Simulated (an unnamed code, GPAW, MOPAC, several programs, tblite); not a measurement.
Many methods on one cell: MoSTe (Janus 1T monolayer)

MoSTe as a Janus 1T monolayer, relaxed with r2SCAN in the unnamed code, was computed with several methods. In-plane lattice: a = 3.341 Å, b = 3.341 Å, γ = 120.0°; thickness between the outer nuclei 3.42 Å. Around Mo lie 3 S at 2.41 Å and 3 Te at 2.77 Å; around S lie 3 Mo at 2.41 Å; around Te lie 3 Mo at 2.77 Å. All values are calculated for a non-magnetic cell, which may be hypothetical.

```
CELL_PARAMETERS angstrom
3.34122 0.00000 0.00000
-1.67061 2.89358 0.00000
0.00000 0.00000 30.55030
ATOMIC_POSITIONS crystal
Mo 0.00000 0.00000 0.30050
S 0.33333 0.66667 0.34766
Te 0.66667 0.33333 0.23563
```
Periodic in the plane only; c spans the vacuum.

Gaps and times are for a single point on this cell. Times are rough, from shared hosts (Arm Neoverse V1), and each method has its own mesh and cell size. PM7 (MOPAC) and PM6 (MOPAC): levels, charges or heat of formation failed a check of plausibility, so no values are given. PM6 (MOPAC), PM7 (MOPAC), GFN1-xTB (tblite), GFN2-xTB (tblite) treat a cluster of cells at its zone centre, which samples few k points: where these miss a band edge, the gap comes out too large for that reason alone. Gaps from k meshes are read at a limited set of points (mesh, symmetry points, PBE's band edges), so each method's own least gap may be somewhat smaller. xTB and the PM methods were fitted mostly to molecules, and can miss a solid's gap by electronvolts. Minimal bases can be far off for gaps. GLLB-SC's gap includes the derivative discontinuity. d marks a direct gap, i an indirect one (no mark: not told apart), a dash a value that wasn't computed or didn't pass its checks.

```json
{"method": "GFN1-xTB (tblite)", "kind": "tight binding", "gap (eV)": "0.47", "atoms computed": "27"}
{"method": "GFN2-xTB (tblite)", "kind": "tight binding", "gap (eV)": "0", "atoms computed": "27"}
{"method": "light PBE (260 eV and a coarse mesh)", "kind": "light plane-wave", "gap (eV)": "0.20 i", "atoms computed": "3", "processor time": "5 s"}
{"method": "PM7 (MOPAC)", "kind": "semi-empirical", "gap (eV)": "–", "atoms computed": "27"}
{"method": "PM6 (MOPAC)", "kind": "semi-empirical", "gap (eV)": "–", "atoms computed": "27"}
{"method": "PBE", "kind": "semilocal", "gap (eV)": "0.21 i", "atoms computed": "3", "processor time": "19 s"}
{"method": "PBE/single zeta (GPAW)", "kind": "small basis", "gap (eV)": "0.15 i", "atoms computed": "3"}
{"method": "r2SCAN", "kind": "semilocal", "gap (eV)": "0.20 i", "atoms computed": "3", "processor time": "46 s"}
{"method": "GLLB-SC (GPAW)", "kind": "model potential", "gap (eV)": "0.31", "atoms computed": "3"}
```

Against r2SCAN (0.20 eV) and with closed or daggered gaps left aside, the nearest gap at the points sampled is that of light PBE (260 eV and a coarse mesh) (0.00 eV) and the farthest that of GFN1-xTB (tblite) (+0.27 eV). r2SCAN is only a yardstick of convenience: semilocal gaps usually lie below measured ones, which GLLB-SC and hybrids aim to mend.

No spin-orbit coupling is included; it can move band edges with weight on the heavy atoms by tenths of an eV.
